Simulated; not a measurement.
SnS built on the zincblende prototype was relaxed with r2SCAN, strained in 3 ways (changes of length per length), its atoms relaxed again with r2SCAN, and run with PBE in a PAW code. Note: simulated data, non-magnetic, for a generated structure that need not be the stable one.

Biaxial +3.95 % in x and y, z held. Input:
```yaml
crystal:
  lattice:
    - [0.0, 3.368110519, 3.2401255594]
    - [3.368110519, 0.0, 3.2401255594]
    - [3.368110519, 3.368110519, 0.0]
  atoms:
    - { symbol: Sn, position: [0.0, 0.0, 0.0] }
    - { symbol: S, position: [0.25, 0.25, 0.25] }
kpoints:
  mp_grid: { grid: [8, 8, 8] }
  band_path:
    path:
      - [0.0, 0.0, 0.0]
      - [-0.5, -0.5, 0.0]
      - [-0.375, -0.375, 0.25]
      - [-0.375, 0.0, 0.375]
      - [0.0, 0.0, 0.5]
      - [-0.5, -0.25, 0.25]
    npoints: 1
hamiltonian:
  xc: pbe
scf:
  occupations: { method: fermi_dirac, width: 0.02 }
  n_extra_bands: 4
output:
  forces: true
  stress: true
  eigenvalues: true
```

Main results, then levels in eV from the Fermi energy at the points of the path (names of the unstrained zone, bands numbered from 0):
```
Crystal: 2 atoms, lattice volume = 73.513 Å³
Basis set: ecut = 420 eV, 1419 PW (Γ)
Symmetry: 8 space group operations
Space group: I-4m2 (ITA 119)
k-points: 59 of 512 (time reversal used)
Free energy (F): -6926.603975 eV
Fermi energy:    4.404954 eV
--- Forces (eV/Å), atoms counted from 1 ---
  atom   1  Sn      0.00000      0.00000      0.00000
  atom   2  S       0.00000      0.00000      0.00000
--- Stress (GPa, compression-positive) ---
       -1.878893       0.000000       0.000000
        0.000000      -1.878893       0.000000
        0.000000       0.000000      -1.684149
  P = ⅓ Tr σ = -1.8140 GPa (-18.140 kbar)
```
```tsv
point	band_7	band_8	band_9	band_10	band_11	band_12
Γ	-2.370	-2.370	-2.247	1.629	1.732	1.732
X	-3.478	-3.478	-0.797	0.108	4.138	4.138
U	-3.804	-3.293	-0.648	1.114	3.321	3.557
K	-3.797	-3.166	-0.538	1.239	3.243	3.569
L	-2.843	-2.701	-2.113	2.326	2.390	2.926
W	-3.656	-3.597	-0.228	1.686	2.042	3.962
```

The PBE gap is indirect, 0.23 eV (k = (1/4, -1/4, -1/2) to X), below the direct gap of 0.82 eV at k = (0, -1/2, -1/2). At this geometry PBE finds -1.81 GPa, compression counted positive: its own equilibrium volume is smaller.

Task: Isotropic +5.93 % on every length gives these blocks instead:
```yaml
crystal:
  lattice:
    - [0.0, 3.432265005, 3.432265005]
    - [3.432265005, 0.0, 3.432265005]
    - [3.432265005, 3.432265005, 0.0]
  atoms:
    - { symbol: Sn, position: [0.0, 0.0, 0.0] }
    - { symbol: S, position: [0.25, 0.25, 0.25] }
```
What comes out?

Result:
```
Crystal: 2 atoms, lattice volume = 80.867 Å³
Basis set: ecut = 420 eV, 1591 PW (Γ)
Symmetry: 24 space group operations
Space group: F-43m (ITA 216)
k-points: 29 of 512 (time reversal used)
Free energy (F): -6926.468926 eV
Fermi energy:    3.517019 eV
--- Forces (eV/Å), atoms counted from 1 ---
  atom   1  Sn      0.00000      0.00000      0.00000
  atom   2  S       0.00000      0.00000      0.00000
--- Stress (GPa, compression-positive) ---
       -3.963531       0.000000       0.000000
        0.000000      -3.963531       0.000000
        0.000000       0.000000      -3.963531
  P = ⅓ Tr σ = -3.9635 GPa (-39.635 kbar)
```
```tsv
point	band_7	band_8	band_9	band_10	band_11	band_12
Γ	-2.067	-2.067	-2.067	1.663	1.663	1.663
X	-3.013	-3.013	-0.700	0.291	3.741	3.741
U	-3.362	-2.849	-0.612	1.177	3.042	3.277
K	-3.362	-2.849	-0.612	1.177	3.042	3.277
L	-2.463	-2.463	-2.018	2.283	2.283	2.667
W	-3.236	-3.174	-0.305	1.608	2.077	3.674
```
With PBE the valence top lies at W and the conduction bottom at X, 0.60 eV higher; the smallest vertical gap, at X, is 0.99 eV. The mean pressure is -3.96 GPa (compression positive), so PBE would shrink the cell's volume.

Task: Xy shear, engineering strain (angle) +1.84 % gives these blocks instead:
```yaml
crystal:
  lattice:
    - [0.0298091551, 3.2401255594, 3.2401255594]
    - [3.2401255594, 0.0298091551, 3.2401255594]
    - [3.2699347145, 3.2699347145, 0.0]
  atoms:
    - { symbol: Sn, position: [0.0016985693, 0.0016985693, -0.0016985693] }
    - { symbol: S, position: [0.2483014307, 0.2483014307, 0.2516985693] }
```
What comes out?

Result:
```
Crystal: 2 atoms, lattice volume = 68.027 Å³
Basis set: ecut = 420 eV, 1351 PW (Γ)
Symmetry: 4 space group operations
Space group: Imm2 (ITA 44)
k-points: 95 of 512 (time reversal used)
Free energy (F): -6926.625848 eV
Fermi energy:    5.178599 eV
--- Forces (eV/Å), atoms counted from 1 ---
  atom   1  Sn      0.00000      0.00000      0.00532
  atom   2  S       0.00000      0.00000    -0.00532
--- Stress (GPa, compression-positive) ---
        0.772116       0.245454       0.000000
        0.245454       0.772116       0.000000
        0.000000       0.000000       0.766734
  P = ⅓ Tr σ = 0.7703 GPa (7.703 kbar)
```
```tsv
point	band_7	band_8	band_9	band_10	band_11	band_12
Γ	-2.575	-2.548	-2.520	1.664	1.713	1.760
X	-3.773	-3.672	-0.669	0.058	4.448	4.485
U	-4.200	-3.475	-0.454	1.135	3.566	3.777
K	-4.182	-3.520	-0.523	1.212	3.521	3.791
L	-3.030	-3.002	-2.096	2.433	2.435	3.119
W	-4.024	-3.942	-0.061	1.931	2.017	4.233
```
With PBE the valence top lies at W (1/4, -1/4, -1/2) and the conduction bottom at X (0, -1/2, -1/2), 0.10 eV higher; the smallest vertical gap, at X (0, -1/2, -1/2), is 0.70 eV. The mean pressure at these positions is +0.77 GPa, compression counted positive.

Spin-orbit coupling is left out, which matters wherever the heavy atoms make up the band edges.

Time and hardware: 3 timed runs behind this (PBE single point; inputs of 2 atoms) needed 2.1 to 3.9 s of wall time each, on 4 threads (processor not recorded). The program was a development build.
